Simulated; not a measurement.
**Structure relaxation of YTl**

The calculation used DFT PBE, scalar-relativistic, plane waves, PAW. Cutoff 420 eV, Γ-centred k mesh, Gaussian smearing, no spin polarisation in the final step.

The start puts YTl on the rock salt structure type (Fm-3m, No. 225), with Y in place of Na, Tl in place of Cl, at a guessed volume.

```yaml
crystal:
  lattice:
    - [0.00000, 2.98583, 2.98583]
    - [2.98583, 0.00000, 2.98583]
    - [2.98583, 2.98583, 0.00000]
  atoms:
    - { symbol: Y, position: [0.00000, 0.00000, 0.00000] }
    - { symbol: Tl, position: [0.50000, 0.50000, 0.50000] }
```

Cell and atoms relax at zero pressure; the relaxation can't lower the symmetry of the start. After a coarse first stage the cell is made exact in the group found at 0.06 Å.

Formation energies are uncorrected and refer to the elements' standard structures at the same level.

Q: What does it relax into?

A: It keeps Fm-3m (No. 225). The result has the rock salt structure. Conventional cell: a = 6.277 Å. Around Y lie 6 Tl at 3.14 Å; around Tl lie 6 Y at 3.14 Å.

```
Y Tl
1.0
     0.00000    3.13866    3.13866
     3.13866    0.00000    3.13866
     3.13866    3.13866    0.00000
Y Tl
1 1
Direct
  0.00000 0.00000 0.00000
  0.50000 0.50000 0.50000
```

Q: What are its volume, energy, density and gap?

A: The volume per atom is 30.92 Å³. The density is 7.88 g/cm³ and the energy over the elements is -0.10 eV/atom. The gap on the 16×16×16 mesh is 0 eV (a metal).

The final run used a 16×16×16 mesh on its 2-atom cell and 0.10 eV smearing. The k mesh leaves about 4 meV/atom of noise in metals. Spin–orbit coupling is left out. A structure relaxed within its symmetry needn't be a true minimum. The steps took of the order of 22 core-seconds in all.

Cost: 3 runs of about 0.37 core-minutes in all, on Arm Neoverse V1 (shared hosts).